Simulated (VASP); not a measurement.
# BeTe: deformation potentials

BeTe, F-43m (no. 216), 2 atoms in the cell. PBE, deformation potentials by finite strains; PAW potentials Te, Be (PBE set).

Variation: hydrostatic, xx deformation; Step (strain; for the hydrostatic kind the relative change of volume): 0.01; Strains: hydrostatic, xx.

## Input

INCAR.step1:
```
SYSTEM = BeTe
ALGO     = Normal         ! electronic algorithm
EDIFF    = 1E-8           ! SCF threshold, eV
EDIFFG   = -0.001         ! ionic threshold
EFERMI   = MIDGAP       
ENCUT    = 330            ! plane-wave cutoff, eV
GGA      = PE             ! functional
IBRION   = 2              ! ionic algorithm
ISIF     = 3              ! what is computed and relaxed
ISMEAR   = 0              ! smearing method
LASPH    = .True.         ! aspherical terms in the spheres
LCHARG   = .False.        ! write CHGCAR
LREAL    = .False.        ! projectors in reciprocal space
LWAVE    = .False.        ! write WAVECAR
NELM     = 100            ! most SCF steps
NSW      = 60             ! ionic steps
PREC     = Accurate       ! precision mode
SIGMA    = 0.01           ! smearing width, eV
```

INCAR.step2, as INCAR.step1 but for:
```
- EDIFFG = -0.001
- IBRION = 2
- ISIF = 3
- NSW = 60
+ ISYM = 0
+ NBANDS = 12
```

INCAR.step3, as INCAR.step2 but for:
```
- ISYM = 0
+ ICORELEVEL = 1
```

INCAR.step5, as INCAR.step3 but for:
```
- ICORELEVEL = 1
- NBANDS = 12
+ EDIFFG = -0.001
+ IBRION = 2
+ ISIF = 2
+ NSW = 40
```

KPOINTS.step1:
```
k-points
0
Gamma
  9 9 9
```

KPOINTS.step2:
```
k-points
0
Gamma
  10 10 10
```

KPOINTS.step3:
```
k-points
0
Gamma
  7 7 7
```

KPOINTS_OPT:
```
Gamma, valence top, conduction bottom
5
Reciprocal
 0.0000000000  0.0000000000  0.0000000000 1
 0.0000000000  0.0000000000  0.0000000000 1
 0.5000000000  0.5000000000  0.0000000000 1
 0.0000000000  0.5000000000  0.5000000000 1
 0.5000000000  0.0000000000  0.5000000000 1
```

POSCAR.step1:
```
BeTe
1.0
    0.0000000000      2.7700000000      2.7700000000
    2.7700000000      0.0000000000      2.7700000000
    2.7700000000      2.7700000000      0.0000000000
Te Be
1 1
Direct
    0.7500000000      0.7500000000      0.7500000000
    0.0000000000      0.0000000000      0.0000000000
```

POSCAR.step2:
```
Te Be
 1.0000000000000000
    -0.0000000000000000    2.8342265537479840    2.8342265537479840
     2.8342265537479840    0.0000000000000000    2.8342265537479840
     2.8342265537479840    2.8342265537479840   -0.0000000000000000
 Te  Be
   1   1
Direct
  0.7500000000000001  0.7500000000000001  0.7500000000000001
  0.0000000000000000  0.0000000000000000 -0.0000000000000000
```

POSCAR.step3:
```
Te Be
 1.0000000000000000
    -0.0000000000000000    2.8247948601245776    2.8247948601245776
     2.8247948601245776    0.0000000000000000    2.8247948601245776
     2.8247948601245776    2.8247948601245776   -0.0000000000000000
 Te  Be
   1   1
Direct
  0.7500000000000001  0.7500000000000001  0.7500000000000001
  0.0000000000000000  0.0000000000000000 -0.0000000000000000
```

POSCAR.step4:
```
Te Be
 1.0000000000000000
    -0.0000000000000000    2.8436897388067015    2.8436897388067015
     2.8436897388067015    0.0000000000000000    2.8436897388067015
     2.8436897388067015    2.8436897388067015   -0.0000000000000000
 Te  Be
   1   1
Direct
  0.7500000000000001  0.7500000000000001  0.7500000000000001
  0.0000000000000000  0.0000000000000000 -0.0000000000000000
```

POSCAR.step5:
```
Te Be
 1.0000000000000000
     0.0000000000000000    2.8342265537479840    2.8342265537479840
     2.8058842882105042    0.0000000000000000    2.8342265537479840
     2.8058842882105042    2.8342265537479840    0.0000000000000000
 Te  Be
   1   1
Direct
  0.7500000000000001  0.7500000000000001  0.7500000000000001
  0.0000000000000000  0.0000000000000000  0.0000000000000000
```

POSCAR.step6:
```
Te Be
   1.00000000000000
     0.0000000000000000    2.8342265537479840    2.8342265537479840
     2.8058842882105042    0.0000000000000000    2.8342265537479840
     2.8058842882105042    2.8342265537479840    0.0000000000000000
  Te              Be
     1     1
Direct
     0.7500000000000000    0.7500000000000000    0.7500000000000000
     0.0000000000000000    0.0000000000000000    0.0000000000000000
```

POSCAR.step7:
```
Te Be
 1.0000000000000000
     0.0000000000000000    2.8342265537479840    2.8342265537479840
     2.8625688192854639    0.0000000000000000    2.8342265537479840
     2.8625688192854639    2.8342265537479840    0.0000000000000000
 Te  Be
   1   1
Direct
  0.7500000000000001  0.7499999999999998  0.7500000000000001
  0.0000000000000000  0.0000000000000000 -0.0000000000000000
```

POSCAR.step8:
```
Te Be
   1.00000000000000
     0.0000000000000000    2.8342265537479840    2.8342265537479840
     2.8625688192854639    0.0000000000000000    2.8342265537479840
     2.8625688192854639    2.8342265537479840    0.0000000000000000
  Te              Be
     1     1
Direct
     0.7500000000000000    0.7500000000000000    0.7500000000000000
     0.0000000000000000    0.0000000000000000    0.0000000000000000
```

Commands (each step's output is kept before the next begins):
```
cat potpaw_PBE.64/Te/POTCAR potpaw_PBE.64/Be/POTCAR > POTCAR
cp INCAR.step1 INCAR
cp KPOINTS.step1 KPOINTS
cp POSCAR.step1 POSCAR
mpirun -np 2 vasp_std > vasp.out
cp CONTCAR POSCAR
cp INCAR.step2 INCAR
cp KPOINTS.step2 KPOINTS
cp POSCAR.step2 POSCAR
mpirun -np 2 vasp_std > vasp.out
cp INCAR.step3 INCAR
cp KPOINTS.step3 KPOINTS
cp POSCAR.step3 POSCAR
mpirun -np 2 vasp_std > vasp.out
cp POSCAR.step4 POSCAR
mpirun -np 2 vasp_std > vasp.out
cp INCAR.step5 INCAR
cp POSCAR.step5 POSCAR
mpirun -np 2 vasp_std > vasp.out
cp INCAR.step3 INCAR
cp POSCAR.step6 POSCAR
mpirun -np 2 vasp_std > vasp.out
cp INCAR.step5 INCAR
cp POSCAR.step7 POSCAR
mpirun -np 2 vasp_std > vasp.out
cp INCAR.step3 INCAR
cp POSCAR.step8 POSCAR
mpirun -np 2 vasp_std > vasp.out
```

## Result

- Gap deformation potential per relative change of volume (eV): 2.38
- The same for the direct gap at Gamma per relative change of volume (eV): -0.41
- Gap deformation potential per strain xx, mean over the states that are equal without strain (eV): 2.38

Shift of the valence top, mean over its states that are equal at rest, against the deepest core levels (eV):

| k point | per relative change of volume | per strain xx |
|---|---|---|
| 0.000 0.000 0.000 | 1.04 | 1.04 |

Shift of the conduction bottom, mean over its states that are equal at rest, against the deepest core levels (eV):

| k point | per relative change of volume | per strain xx |
|---|---|---|
| 0.500 0.500 0.000 | 3.41 | 1.22 |
| 0.000 0.500 0.500 | 3.41 | 7.82 |
| 0.500 0.000 0.500 | 3.41 | 1.22 |

Limits: Runs without spin-orbit coupling miss its shifts and splittings of the bands, which are large with heavy elements; the relaxation made the cell 7 % larger than the one given; shifts of single edges take the deepest core levels as the reference, which a strain moves a little too.

VASP 6.6.1 took 61 s on 2 cores (Intel Xeon 6975P-C (Granite Rapids)), a shared host.
